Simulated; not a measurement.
## LaSi₂Ru₃: reading a single point

```xyz
6
Lattice="2.9634 5.1328 0.0000 -2.9634 5.1328 0.0000 0.0000 0.0000 3.1786" Properties=species:S:1:pos:R:3 pbc="T T T"
Si   -0.0003    3.4220    0.0000
Si   -0.0003    6.8435    0.0000
Ru    0.0000    5.1328    1.5893
Ru    1.4817    2.5664    1.5893
Ru   -1.4817    2.5664    1.5893
La    0.0000    0.0000    0.0000
```

Method: PBE, no spin polarisation; PAW, plane waves to 420 eV, 7×7×11 Γ-centred mesh, fermi-dirac occupations (width 0.1 eV), atoms fixed.

Stress: The pressure is 10.0 GPa (compression positive), so with the atoms held at these fractions the cell would first expand. The principal stresses 7.4, 7.4, 15.0 GPa differ, so its shape would change too.
Charges: Bader charges in e: La +1.40, Si +0.71, Ru -0.94. In the mean La gives up most and Ru takes most.
Electronic structure: It is a metal, with about 2 states/eV a cell as the mean within 0.25 eV of the Fermi level, mostly Ru d (54 %) and La d (19 %).
Formation energy: -0.59 eV an atom against the elements' usual phases (free molecules for gases, crystals otherwise, with no correction for O₂ or N₂), so it is bound against them; other compounds may still compete. Relaxing would lower it.

Origin: a known structure type with other elements, at an estimated volume, so it need not be a known compound. Caveats: f levels without a U or exact exchange are poorly placed.

Time and hardware: the run behind this (6 atoms in its input) took 56 s of wall time on one thread (processor not recorded). The program was a development build.
